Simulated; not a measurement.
# CuO (P-6m2): relaxation of cell and atoms with LDA

Aim: the relaxation of cell and atoms of CuO with LDA.

Program: an electronic-structure code. These are calculated values, not measurements. Logs are shortened: lines on timing, memory, paths and dates and some standing lists are left out, and cuts for length are marked.

## 1. The crystal as given

It takes space group P-6m2 (No. 187, hexagonal). The conventional cell has a = 2.836 Å, b = 2.836 Å, c = 2.768 Å, α = 90.00°, β = 90.00°, γ = 120.00°. Cu (site symmetry -6m2) is surrounded by 6 O at 2.14 Å. O (site symmetry -6m2) is surrounded by 6 Cu at 2.14 Å.

Measurements of this composition are mostly on another form, of space group No. 15.

## 2. Relaxation of cell and atoms, LDA

Contents of input.yaml:

```yaml
crystal:
  lattice:
    - [2.83632511, 0.0, 0.0]
    - [-1.41816255, 2.4563296, 0.0]
    - [0.0, 0.0, 2.76811278]
  atoms:
    - { symbol: Cu, position: [0.0, 0.0, 0.0] }
    - { symbol: O, position: [0.6666666667, 0.3333333333, 0.5] }
kpoints:
  mp_grid: { grid: [9, 9, 8] }
scf:
  occupations: { method: fermi_dirac, width: 0.05 }
hamiltonian:
  xc: lda
  pseudopotentials: { kind: all_electron, lapw: { basis_error: 0.002 } }
output:
  forces: true
  stress: true
relax:
  f_tol: 0.01
  max_steps: 60
  cell: {}
```

Potentials or basis: all-electron LAPW, scalar-relativistic.

The run is started by

```sh
$ dft run input.yaml --threads 1 --pin off --max-ram 3072MiB --backend cpu --events-out ev --progress --plain --runs-dir out
```

Output:

```text
Warning: RAYON_NUM_THREADS=1 ignored (pool sized by the plan → 1); use --threads N
The last accepted step is kept in <dir> (removed where the run ends without a failure and the disk answers)
LAPW: plane waves up to 9.632 Å⁻¹, error target 2.0e-3 eV per atom; small_component_spin mean_spin; O in spheres of 0.936 Å, 8 of its electrons in bands, Dirac shells []; Cu in spheres of 1.144 Å, 19 of its electrons in bands, Dirac shells [] (how accurate: hamiltonian.pseudopotentials.lapw.basis_error, Limitations)
Engine: dft, aarch64-unknown-linux-gnu
Pseudopotentials: kind: all_electron
Pseudopotential: Cu, LAPW, valence charge 19, lapw/all_electron/scalar/gaussian/Cu, Koelling and Harmon's equation, gaussian nucleus
Pseudopotential: O, LAPW, valence charge 8, lapw/all_electron/scalar/gaussian/O, Koelling and Harmon's equation, gaussian nucleus
Functional definition: SPW92
  exchange = slater_x
  correlation = pw_c
Crystal: 2 atoms, lattice volume = 19.285 Å³
Basis set: ecut = 353.4531188960857 eV, 315 PW (Γ), exchange–correlation at level 2
Bands: 18, of which v1, the nominal top of the filled ones, is band 14 counted from 1 (13 counted from 0)
Symmetry: 12 space group operations
Space group: P-6m2 (ITA 187), of the structure as read, at distance tolerance 2.7e-5 Å
k-points: 60 of 648 (time reversal used)
Non-local potential: Cu, projectors of the file, none
Non-local potential: O, projectors of the file, none
Initial density: superposition of atomic densities (chi_scale 0.1, normalization cell, long waves kept (reshape's long-wave potential 0.00 eV rms))
Initial wavefunctions: plane waves of lowest kinetic energy (no species holds an atomic orbital)
Functional: x = slater, c = lda
iter 1 solved again at ethr=1.99e-2 eV; its pass at ethr=1.00e-1 eV (dr2=5.38e0 eV) is discarded
SCF iter   1: F=—  HF=-47002.034024 eV  |F-HF|=—  |Δ(HF+E_count)|=         —  Δρ=1.51e-1  dr2=5.38e0  ethr=1.99e-2  ⟨swp⟩=2.0  Hψ=7036  notcnv=0
preconditioner: auto → none  [metal: Δε(μ)=0.017 eV  Ē_g=14.277 eV  σ=0.050 eV  W_gap=0.08  n_scr=8 (ndim 8)  ℏωp=34.9 eV  f_vac=0.000  D(μ)=4.45/eV (n_scr^D=82)  sad-step TF]
SCF iter   2: F=—  HF=-47003.123258 eV  |F-HF|=—  |Δ(HF+E_count)|=    1.09e0  Δρ=9.54e-2  dr2=1.76e0  ethr=1.99e-2  ⟨swp⟩=2.5  Hψ=3218  notcnv=0
iter 3 solved again at ethr=7.15e-5 eV; its pass at ethr=6.52e-3 eV (dr2=1.93e-2 eV) is discarded
SCF iter   3: F=—  HF=-46999.338617 eV  |F-HF|=—  |Δ(HF+E_count)|=    3.78e0  Δρ=1.60e-2  dr2=1.93e-2  ethr=7.15e-5  ⟨swp⟩=2.0  Hψ=5516  notcnv=0
SCF iter   4: F=—  HF=-46999.121396 eV  |F-HF|=—  |Δ(HF+E_count)|=         —  Δρ=1.14e-2  dr2=3.31e-2  ethr=7.15e-5  ⟨swp⟩=3.0  Hψ=3530  notcnv=0
the basis was enlarged: its passes take 83.6 KiB over the memory plan, 1 of 1 planned eigensolver slots
SCF iter   5: F=—  HF=-46999.113551 eV  |F-HF|=—  |Δ(HF+E_count)|=   7.84e-3  Δρ=3.95e-3  dr2=3.77e-3  ethr=7.15e-5  ⟨swp⟩=2.0  Hψ=3236  notcnv=0
SCF iter   6: F=—  HF=-46999.111777 eV  |F-HF|=—  |Δ(HF+E_count)|=   1.77e-3  Δρ=4.97e-4  dr2=4.68e-5  ethr=1.39e-5  ⟨swp⟩=2.0  Hψ=2996  notcnv=0
SCF iter   7: F=—  HF=-46999.111729 eV  |F-HF|=—  |Δ(HF+E_count)|=   4.74e-5  Δρ=3.54e-4  dr2=2.88e-5  ethr=1.73e-7  ⟨swp⟩=2.1  Hψ=3000  notcnv=0
SCF iter   8: F=—  HF=-46999.111720 eV  |F-HF|=—  |Δ(HF+E_count)|=   9.05e-6  Δρ=8.73e-5  dr2=1.80e-6  ethr=1.07e-7  ⟨swp⟩=2.0  Hψ=2995  notcnv=0
SCF iter   9: F=—  HF=-46999.111720 eV  |F-HF|=—  |Δ(HF+E_count)|=   4.58e-7  Δρ=2.59e-5  dr2=1.60e-7  ethr=6.65e-9  ⟨swp⟩=2.0  Hψ=2995  notcnv=0
SCF iter  10: F=-46999.111720 eV  HF=-46999.111720 eV  |F-HF|=8.22e-10  |Δ(HF+E_count)|=   5.77e-8  Δρ=1.82e-6  dr2=7.80e-10  ethr=5.94e-10  ⟨swp⟩=2.0  Hψ=2995  notcnv=0
SCF 1 converged in 10 iterations: F = -46999.111720 eV  dr2 = 7.80e-10
relax step   1: F+E_penalty+E_count = -46999.11171958 eV  Δ(F+E_penalty+E_count) = +0.000e0 eV  max|allowed force component| = 2.082e-17 eV/Å  Δτ_max = 0.0000 Å  P = -16.479 GPa  Ω = 19.285 Å³  (10 SCF iters, accepted)
Crystal: 2 atoms, lattice volume = 18.477 Å³
Basis set: ecut = 363.68659158347845 eV, 315 PW (Γ), exchange–correlation at level 2
Initial density: handed on by an earlier stage of this run
Initial wavefunctions: those handed on with the density
iter 1 solved again at ethr=1.85e-6 eV; its pass at ethr=1.00e-1 eV (dr2=4.99e-4 eV) is discarded
SCF iter   1: F=—  HF=-46999.198363 eV  |F-HF|=—  |Δ(HF+E_count)|=         —  Δρ=1.77e-3  dr2=4.99e-4  ethr=1.85e-6  ⟨swp⟩=4.0  Hψ=6826  notcnv=0
preconditioner: auto → none  [insulator: Δε(μ)=0.114 eV  Ē_g=15.218 eV  σ=0.050 eV  W_gap=0.51  n_scr=8 (ndim 8)  ℏωp=35.6 eV  f_vac=0.002  D(μ)=1.86/eV (n_scr^D=20)  ε∞_Penn≈6.5]
iter 2 solved again at ethr=1.33e-7 eV; its pass at ethr=1.85e-6 eV (dr2=3.58e-5 eV) is discarded
SCF iter   2: F=—  HF=-46999.197913 eV  |F-HF|=—  |Δ(HF+E_count)|=   4.50e-4  Δρ=5.59e-4  dr2=3.58e-5  ethr=1.33e-7  ⟨swp⟩=2.0  Hψ=5221  notcnv=0
SCF iter   3: F=—  HF=-46999.197751 eV  |F-HF|=—  |Δ(HF+E_count)|=   1.62e-4  Δρ=8.75e-4  dr2=1.71e-4  ethr=1.33e-7  ⟨swp⟩=3.0  Hψ=3311  notcnv=0
SCF iter   4: F=—  HF=-46999.197663 eV  |F-HF|=—  |Δ(HF+E_count)|=   8.81e-5  Δρ=2.71e-4  dr2=1.25e-5  ethr=1.33e-7  ⟨swp⟩=2.0  Hψ=2994  notcnv=0
SCF iter   5: F=—  HF=-46999.197658 eV  |F-HF|=—  |Δ(HF+E_count)|=   4.60e-6  Δρ=7.35e-5  dr2=6.47e-7  ethr=4.62e-8  ⟨swp⟩=2.0  Hψ=2993  notcnv=0
SCF iter   6: F=-46999.197658 eV  HF=-46999.197658 eV  |F-HF|=2.31e-9  |Δ(HF+E_count)|=   1.08e-8  Δρ=8.88e-6  dr2=8.35e-9  ethr=2.39e-9  ⟨swp⟩=2.0  Hψ=2992  notcnv=0
SCF 2 converged in 6 iterations: F = -46999.197658 eV  dr2 = 8.35e-9
relax step   2: F+E_penalty+E_count = -46999.19765846 eV  Δ(F+E_penalty+E_count) = -8.594e-2 eV  max|allowed force component| = 1.272e-17 eV/Å  Δτ_max = 0.0000 Å  P = -8.846 GPa  Ω = 18.477 Å³  (6 SCF iters, accepted)
Crystal: 2 atoms, lattice volume = 17.569 Å³
Basis set: ecut = 376.11949145709656 eV, 315 PW (Γ), exchange–correlation at level 2
iter 1 solved again at ethr=1.42e-6 eV; its pass at ethr=1.00e-1 eV (dr2=3.83e-4 eV) is discarded
SCF iter   1: F=—  HF=-46999.221519 eV  |F-HF|=—  |Δ(HF+E_count)|=         —  Δρ=1.72e-3  dr2=3.86e-4  ethr=1.42e-6  ⟨swp⟩=4.0  Hψ=6757  notcnv=0
preconditioner: auto → none  [metal: Δε(μ)=0.092 eV  Ē_g=15.753 eV  σ=0.050 eV  W_gap=0.42  n_scr=8 (ndim 8)  ℏωp=36.5 eV  f_vac=0.001  D(μ)=1.78/eV (n_scr^D=20)]
SCF iter   2: F=—  HF=-46999.221080 eV  |F-HF|=—  |Δ(HF+E_count)|=   4.39e-4  Δρ=7.78e-4  dr2=8.01e-5  ethr=1.42e-6  ⟨swp⟩=3.0  Hψ=3226  notcnv=0
SCF iter   3: F=—  HF=-46999.220830 eV  |F-HF|=—  |Δ(HF+E_count)|=   2.50e-4  Δρ=8.80e-4  dr2=1.66e-4  ethr=2.97e-7  ⟨swp⟩=3.0  Hψ=3239  notcnv=0
SCF iter   4: F=—  HF=-46999.220746 eV  |F-HF|=—  |Δ(HF+E_count)|=   8.35e-5  Δρ=2.82e-4  dr2=1.40e-5  ethr=2.97e-7  ⟨swp⟩=2.0  Hψ=2992  notcnv=0
iter 5 solved again at ethr=1.44e-9 eV; its pass at ethr=5.20e-8 eV (dr2=3.90e-7 eV) is discarded
[... 13 lines left out ...]
SCF iter   5: F=-46999.221900 eV  HF=-46999.221900 eV  |F-HF|=9.43e-9  |Δ(HF+E_count)|=   2.46e-7  Δρ=1.23e-5  dr2=1.90e-8  ethr=7.04e-11  ⟨swp⟩=2.0  Hψ=5144  notcnv=0
SCF 4 converged in 5 iterations: F = -46999.221900 eV  dr2 = 1.90e-8
relax step   4: F+E_penalty+E_count = -46999.22190009 eV  Δ(F+E_penalty+E_count) = -1.159e-3 eV  max|allowed force component| = 8.095e-18 eV/Å  Δτ_max = 0.0000 Å  P = -0.179 GPa  Ω = 17.724 Å³  (5 SCF iters, accepted)
Crystal: 2 atoms, lattice volume = 17.711 Å³
Basis set: ecut = 374.09685652451816 eV, 315 PW (Γ), exchange–correlation at level 2
iter 1 solved again at ethr=6.57e-10 eV; its pass at ethr=1.00e-1 eV (dr2=1.77e-7 eV) is discarded
SCF iter   1: F=—  HF=-46999.221909 eV  |F-HF|=—  |Δ(HF+E_count)|=         —  Δρ=2.32e-5  dr2=7.37e-8  ethr=6.57e-10  ⟨swp⟩=5.0  Hψ=6727  notcnv=0
preconditioner: auto → none  [metal: Δε(μ)=0.097 eV  Ē_g=15.644 eV  σ=0.050 eV  W_gap=0.44  n_scr=8 (ndim 8)  ℏωp=36.4 eV  f_vac=0.002  D(μ)=1.78/eV (n_scr^D=20)]
iter 2 solved again at ethr=2.20e-11 eV; its pass at ethr=2.73e-10 eV (dr2=5.95e-9 eV) is discarded
SCF iter   2: F=—  HF=-46999.221909 eV  |F-HF|=—  |Δ(HF+E_count)|=   1.01e-7  Δρ=7.04e-6  dr2=5.94e-9  ethr=2.20e-11  ⟨swp⟩=2.0  Hψ=5405  notcnv=0
SCF iter   3: F=-46999.221909 eV  HF=-46999.221909 eV  |F-HF|=6.87e-8  |Δ(HF+E_count)|=   5.25e-8  Δρ=1.01e-5  dr2=2.02e-8  ethr=2.20e-11  ⟨swp⟩=3.0  Hψ=3336  notcnv=0
SCF 5 converged in 3 iterations: F = -46999.221909 eV  dr2 = 2.02e-8
relax step   5: F+E_penalty+E_count = -46999.22190886 eV  Δ(F+E_penalty+E_count) = -8.772e-6 eV  max|allowed force component| = 1.503e-17 eV/Å  Δτ_max = 0.0000 Å  P = -0.001 GPa  Ω = 17.711 Å³  (3 SCF iters, accepted)
Basis set: ecut = 374.09685652451816 eV, 279 PW (Γ), exchange–correlation at level 2
iter 1 solved again at ethr=1.18e-10 eV; its pass at ethr=1.00e-1 eV (dr2=3.18e-8 eV) is discarded
SCF iter   1: F=—  HF=-46999.221952 eV  |F-HF|=—  |Δ(HF+E_count)|=         —  Δρ=4.18e-5  dr2=2.70e-8  ethr=1.18e-10  ⟨swp⟩=4.8  Hψ=8077  notcnv=0  reapply=37
SCF iter   2: F=—  HF=-46999.221952 eV  |F-HF|=—  |Δ(HF+E_count)|=   2.96e-7  Δρ=2.65e-5  dr2=5.75e-8  ethr=1.00e-10  ⟨swp⟩=3.0  Hψ=3149  notcnv=0
iter 3 solved again at ethr=8.08e-12 eV; its pass at ethr=1.00e-10 eV (dr2=2.18e-9 eV) is discarded
SCF iter   3: F=-46999.221952 eV  HF=-46999.221952 eV  |F-HF|=6.67e-8  |Δ(HF+E_count)|=   1.50e-8  Δρ=1.67e-5  dr2=2.18e-9  ethr=8.08e-12  ⟨swp⟩=2.0  Hψ=5144  notcnv=0
SCF 6 converged in 3 iterations: F = -46999.221952 eV  dr2 = 2.18e-9
relax step   6: F+E_penalty+E_count = -46999.22195203 eV  Δ(F+E_penalty+E_count) = -4.317e-5 eV  max|allowed force component| = 1.156e-17 eV/Å  Δτ_max = 0.0000 Å  P = -0.003 GPa  Ω = 17.711 Å³  stress off target by 2.18e-2 GPa  SCF on the basis re-selected at this cell (its energy is not comparable with the rows above)  (3 SCF iters)
basis re-selected at this cell: Δ(F+E_penalty+E_count) = -4.317e-5 eV, ΔP = -0.002 GPa vs the last step (what re-selecting the basis moved, after the strain that the cell walked since its last selection, with what the two solves' SCF thresholds leave and, on support functions, any second-order correction that the steps lacked; it is no measure of the basis error at this ecutwfc). This SCF's stress stands 2.18e-2 GPa from its target on what of the cell is left free (relax.cell.stress_tol is 5.00e-2 GPa) and its largest allowed force component is 1.16e-17 eV/Å (relax.f_tol is 1.00e-2 eV/Å): within both
SCF converged after 3 iterations
Free energy (F): -46999.221952 eV
Harris-Foulkes:  -46999.221952 eV  (|F-HF|=6.67e-8)
Internal energy: -46999.206275 eV  (E = F + TS)
E sigma→0 (E₀):  -46999.214113 eV
Entropy (-TS):   -0.015677 eV (-7.839 meV/atom)
Fermi energy:    13.899679 eV
--- Per-component energies (eV) ---
  E_band       = -1351.486651
  E_kinetic    = 47746.100817
  E_xc         = -1989.158454
  E_electrostatic = -92756.148638  (all electrons and nuclei)
  E_smearing   = -0.015677  (= −TS)
  E_closure    = 0.000000  (closes the sum)
  E_atoms      = -46988.138357  (free atoms, spherical and without spin; not in F)
  Σ components = -46999.221952   (vs F -46999.221952, Δ=0.00e0)
  Basis errors (estimates in eV, not in F): energy 7.9e-4 per atom: plane waves 6.8e-4 (3.9e-4 summed), levels above the bands 3.7e-129, relativity 5.7e-9, radial functions 1.1e-4, core shells 2.9e-9; eigenvalues (radial functions only) 1.1e-5; not estimated: angular momenta, meshes, grids; target (lapw.basis_error) 2.0e-3; muffin-tin radii O 0.909 Å, Cu 1.112 Å
--- Forces (eV/Å), atoms counted from 1 ---
  atom   1  Cu    -0.00000000    -0.00000000     0.00000000
  atom   2  O     -0.00000000     0.00000000     0.00000000
  max |Σ_I F_I| component: 2.78e-17 eV/Å
--- Stress (GPa, compression-positive) ---
        0.007052      -0.000000      -0.000000
       -0.000000       0.007052       0.000000
       -0.000000       0.000000      -0.021832
  P = ⅓ Tr σ = -0.0026 GPa (-0.026 kbar)
--- Relaxed structure (5 steps of the walk, 5 accepted, 1 SCFs on fresh bases) ---
  F+E_penalty+E_count = -46999.22195203 eV   max|allowed force component| = 1.156e-17 eV/Å   (the final SCF, on the basis selected at the relaxed cell)
  cell:  # Å, volume = 17.7112 Å³
    - [2.7939636253252353, -2.8436369251086574e-9, -3.594916335607964e-18]
    - [-1.396981810199956, 2.4196434782031395, 1.797458164635343e-18]
    - [-3.50846023039158e-18, 3.3133262789128837e-34, 2.6198470887319805]
  atoms:
    - { symbol: Cu, position: [-3.700743415524895e-17, -5.227121468913093e-34, -4.529658798356859e-35] }
    - { symbol: O, position: [0.6666666666666667, 0.3333333333333333, 0.5] }
```

Run time: 49 s. Hardware: 1 thread of Arm Neoverse V2, shared host; peak memory 0.3 GiB.

What came out:

| Item | Value |
| --- | --- |
| Free energy | -46999.2220 eV |
| Relaxed volume | 8.86 Å³/atom |
| Relaxed cell | a = 2.794 Å, b = 2.794 Å, c = 2.620 Å, α = 90.00°, β = 90.00°, γ = 120.00° |
| Space group after relaxing (to 0.05 Å) | P-6m2 (No. 187) |
| Energy gained by relaxing | 55.1 meV/atom |
| Ionic steps | 6 |
| Pressure after relaxing | 0.0 GPa |

Step by step:
```csv
step,energy change (eV),largest force (eV/Å),volume (Å³)
1,0.0000,0.0000,19.29
2,-0.0859,0.0000,18.48
3,-0.1090,0.0000,17.57
4,-0.1102,0.0000,17.72
5,-0.1102,0.0000,17.71
6,-0.1102,0.0000,17.71
```

Final structure:
```
Cu O
1.0
     2.79396    0.00000    0.00000
    -1.39698    2.41964    0.00000
     0.00000    0.00000    2.61985
Cu O
1 1
Direct
  0.00000 0.00000 0.00000
  0.66667 0.33333 0.50000
```

Caveat: the k mesh is thin for a metal, which can move the energy by tens of meV per atom; the run has no spin polarisation.
